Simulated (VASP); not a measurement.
# SrO: work function with PBE+D3(BJ)

Slab: SrO, a slab with vacuum.

```xyz
16
Lattice="3.6476 0.0000 0.0000 0.0000 5.1584 0.0000 0.0000 0.0000 26.7665" Properties=species:S:1:pos:R:3 pbc="T T T"
Sr    0.0000    0.0000    7.0615
Sr    1.8238    2.5792    8.7522
Sr    0.0000    0.0000   10.6573
Sr    1.8238    2.5792   12.4638
Sr    0.0000    0.0000   14.3027
Sr    1.8238    2.5792   16.1091
Sr    0.0000    0.0000   18.0143
Sr    1.8238    2.5792   19.7050
O     0.0000    2.5792    7.1711
O     1.8238    0.0000    8.6725
O     0.0000    2.5792   10.7178
O     1.8238    0.0000   12.4120
O     0.0000    2.5792   14.3545
O     1.8238    0.0000   16.0487
O     0.0000    2.5792   18.0940
O     1.8238    0.0000   19.5954
```

The cell was built by a generator and needn't be a form met in nature.

| Item | Value |
| --- | --- |
| Program | VASP 6.6.1 |
| Task | work function |
| Functional | PBE |
| Dispersion | D3(BJ) |
| Potentials or basis | VASP PAW PBE potentials, release 64 (Sr_sv, O) |
| Cutoff | 520 eV |
| k mesh | 7 × 5 × 1 |
| Occupations | gaussian, width 0.03 eV |
| Spin | no spin polarisation |
| Dipole correction | yes |
| Further INCAR settings | ALGO = Fast; EDIFF = 1e-06 |

```yaml
Largest_force: 0.007 eV/Å
Band_gap_on_the_k_mesh: 1.80 eV, direct
Dispersion_energy_per_atom: -0.200 eV
Ionisation_potential_of_the_upper_face: 3.15 eV
```

Forces in eV/Å, atoms in the order of the input:
```
Sr   0.000  0.000 -0.003
Sr   0.000  0.000 -0.001
Sr   0.000  0.000  0.001
Sr   0.000  0.000 -0.007
Sr   0.000  0.000  0.007
Sr   0.000  0.000 -0.001
Sr   0.000  0.000  0.001
Sr   0.000  0.000  0.003
O    0.000  0.000  0.006
O    0.000  0.000  0.000
O    0.000  0.000  0.001
O    0.000  0.000 -0.006
O    0.000  0.000  0.006
O    0.000  0.000 -0.001
O    0.000  0.000  0.000
O    0.000  0.000 -0.006
```

Levels at points of the mesh, in eV from the valence-band top:
```csv
k point,band 60,band 61,band 62,band 63,band 64,band 65,band 66,band 67,band 68,band 69
"(0.00, 0.00, 0.00)",-0.44,-0.19,-0.19,-0.01,0.00,1.80,1.85,3.03,3.21,3.79
```

It took 4.9 min on 4 MPI ranks on AMD EPYC 9R14 (Zen 4), on a shared host, peak memory 0.67 GiB a rank.

As with any semilocal functional, this PBE gap is likely too small.
